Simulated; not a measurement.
# InCo3SnS2: properties at the relaxed cell

One table from this session's results is given with a row withheld; the runs are named, their logs left out.

Program: an electronic-structure code. Level of theory: DFT PBE, scalar-relativistic, plane waves, PAW. These are calculated values, not measurements.

**The structure to begin with**

It takes space group R-3m (No. 166, trigonal). The conventional cell has a = 5.303 Å, b = 5.303 Å, c = 13.644 Å, α = 90.00°, β = 90.00°, γ = 120.00°. In (site symmetry -3m) is surrounded by 6 Co at 2.74 Å and 6 S at 3.15 Å. Co (site symmetry 2/m) has 2 S at 2.16 Å as nearest neighbours. Sn (site symmetry -3m) has 6 Co at 2.65 Å and 2 S at 3.02 Å as nearest neighbours. S (site symmetry 3m) is surrounded by 3 Co at 2.16 Å and 1 Sn at 3.02 Å.

Coordinates:

```
In Co Sn S
1.0
     2.65164    1.53093    4.54785
    -2.65164    1.53093    4.54785
     0.00000   -3.06185    4.54785
In Co Sn S
1 3 1 2
Direct
  0.50000 0.50000 0.50000
  0.00000 0.50000 0.50000
  0.50000 0.50000 0.00000
  0.50000 0.00000 0.50000
  0.00000 0.00000 0.00000
  0.22156 0.22156 0.22156
  0.77844 0.77844 0.77844
```

It goes back to an entry of the Materials Project.

It is the result of an earlier relaxation at this level (volume 15.82 Å³/atom; gap on the mesh: 0.23 eV).

Set-up of the first run:

The input, input.yaml:

```yaml
crystal:
  lattice:
    - [2.6516424969, 1.5309265094, 4.5478473934]
    - [-2.6516424969, 1.5309265094, 4.5478473934]
    - [0.0, -3.0618530188, 4.5478473934]
  atoms:
    - { symbol: In, position: [0.5, 0.5, 0.5] }
    - { symbol: Co, position: [0.0, 0.5, 0.5] }
    - { symbol: Co, position: [0.5, 0.5, 0.0] }
    - { symbol: Co, position: [0.5, 0.0, 0.5] }
    - { symbol: Sn, position: [0.0, 0.0, 0.0] }
    - { symbol: S, position: [0.2215580788, 0.2215580788, 0.2215580788] }
    - { symbol: S, position: [0.7784419212, 0.7784419212, 0.7784419212] }
basis:
  ecutwfc: 420
kpoints:
  mp_grid: { grid: [9, 9, 9] }
hamiltonian:
  xc: pbesol
scf:
  occupations: { method: gaussian, width: 0.01 }
output:
  forces: true
  stress: true
  eigenvalues: true
relax:
  adjacent_minimum: "off"
  f_tol: 0.005
  max_steps: 50
  cell: { stress_tol: 0.05 }
```

The run is started by

```console
> dft run input.yaml --threads 2 --pin off --max-ram 5120MiB --backend cpu --events-out ev --progress --plain --runs-dir out
```

Steps of the session up to this table: The cell under PBEsol; Relaxing with PBE+D3(BJ); The cell under LDA.

One table of the session follows, with a row left open; its other results are not shown here.

| functional | a (Å) | b (Å) | c (Å) | volume (Å³/atom) | gap on the mesh (eV) |
| --- | --- | --- | --- | --- | --- |
| PBE | 5.483 | 5.483 | 5.483 | 15.82 | 0.23 |
| PBEsol | 5.385 | 5.385 | 5.385 | 15.03 | 0.17 |
| PBE+D3(BJ) | ? | ? | ? | ? | ? |
| LDA | 5.329 | 5.329 | 5.329 | 14.61 | 0.14 |

Q: Estimate the row for PBE+D3(BJ) from the others.

**Answer.** a (Å): 5.397; b (Å): 5.397; c (Å): 5.397; volume (Å³/atom): 15.19; gap on the mesh (eV): 0.18. In the column «a (Å)» it lies between PBEsol (5.385) and PBE (5.483).

The volumes rise in the order LDA, PBEsol, PBE+D3(BJ), PBE, over 8.3 %.

Wall time of the runs with 7 atoms in the input, where recorded: PBE+D3(BJ) cell relaxation, 1.8 min; LDA cell relaxation, 1.9 min; PBEsol cell relaxation, 2 min; PBE cell relaxation, 2.1 min. They ran on 2 threads of Intel Xeon at 2.7 GHz. Each time covers all that its run computed. The hosts were shared, and the program was a development build.
